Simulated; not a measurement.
A crystal relaxed with r2SCAN has space group R-3c:H (No. 167) and a = 5.139 Å, c = 13.878 Å.

```csv
atom,site,x,y,z
Xx,12c,0.0000,0.0000,0.3490
O,18e,0.7001,0.0000,0.2500
```

r2SCAN gives an indirect gap of 0.98 eV, from Γ to F; the least direct gap is 1.22 eV at F–Γ (0.67 of the way from F). The HSE06 gap is indirect, 2.53 eV (Γ to F), below the direct gap of 2.73 eV at F–Γ (0.50 of the way from F). Meshes: r2SCAN 6×6×6, HSE06 4×4×4. r2SCAN's ε∞ is 13.7 along x and y, 15.3 along z.

Question: Which element is Xx?
A. Ir
B. Rh
C. Co

Answer: B. Xx is Rh: Rh2O3 in the corundum structure. Rh has 6 O at 2.03–2.06 Å; O has 4 Rh at 2.03–2.06 Å.

Calculated for a static, non-magnetic cell.

Spin-orbit coupling is left out.

The meshes of the hybrids are coarse, so their gaps aren't converged to the digits shown.

Timing: 7 timed runs behind this (inputs of 10 atoms) took 8.7 s to 6.5 min of wall time each (median 43 s), on 2 threads of AMD EPYC 7R13 (Zen 3), plus one NVIDIA H100 GPU for 2 of the runs. The hosts were shared, and the program was a development build.
